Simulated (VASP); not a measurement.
The system is TePd.

```
Pd Te
1.0
     4.03477    0.00000    0.00000
    -2.01739    3.49422    0.00000
     0.00000    0.00000    3.93774
Pd Te
1 1
Direct
  0.00000 0.00000 0.00000
  0.66667 0.33333 0.50000
```

Measurements of this composition are mostly on another form, of space group No. 194.

- Program: VASP 6.6.1
- Task: relaxation of cell and atoms
- Functional: r2SCAN
- Potentials or basis: VASP PAW PBE potentials, release 64 (Pd, Te)
- Cutoff: 600 eV
- k mesh: 8 × 8 × 7
- Occupations: gaussian, width 0.05 eV
- Spin: no spin polarisation

At the start: pressure -12.2 GPa; volume 27.76 Å³/atom.

Q: How do energy, volume and symmetry change on relaxing?

A: Over 14 steps the energy falls by 324.7 meV/atom and the volume is 22.63 Å³/atom (-18.5 %); space group P-6m2 (No. 187, to 0.05 Å).

The path:
| step | energy change (eV) | largest force (eV/Å) | pressure (GPa) | volume (Å³) |
| --- | --- | --- | --- | --- |
| 1 | 0.0000 | 0.0000 | -12.24 | 55.52 |
| 2 | -0.4258 | 0.0000 | 12.86 | 40.13 |
| 3 | -0.5713 | 0.0000 | 0.13 | 44.30 |
| 4 | -0.5713 | 0.0000 | 0.60 | 44.09 |
| 5 | -0.5865 | 0.0000 | 0.65 | 44.20 |
| 6 | -0.6066 | 0.0000 | 0.81 | 44.35 |
| 7 | -0.6428 | 0.0000 | 1.38 | 44.47 |
| 8 | -0.3169 | 0.0000 | 9.09 | 43.81 |
| 9 | -0.6444 | 0.0000 | 1.51 | 44.46 |
| 10 | -0.6450 | 0.0000 | 1.79 | 44.45 |
| 11 | -0.6314 | 0.0000 | -3.07 | 47.01 |
| 12 | -0.6493 | 0.0000 | 0.04 | 45.27 |
| 13 | -0.6493 | 0.0000 | 0.06 | 45.25 |
| 14 | -0.6493 | 0.0000 | 0.04 | 45.25 |

Final structure:
```
CELL_PARAMETERS angstrom
4.07826 0.00000 0.00000
-2.03913 3.53187 0.00000
0.00000 0.00000 3.14184
ATOMIC_POSITIONS crystal
Pd 0.00000 0.00000 0.00000
Te 0.66667 0.33333 0.50000
```

Caveat: the volume moved by over 15 % at a fixed basis, so the end points are rough; the PAW data sets were made with another functional, which shifts forces and pressure a little.

The r2SCAN cell relaxation behind this (2 atoms in its input) needed 18 min of wall time on one MPI rank of Intel Xeon Platinum 8259CL (Skylake/Cascade Lake). The command was `mpirun -np 1 vasp_std > vasp.out`. The host was shared with other jobs, which can slow a run.
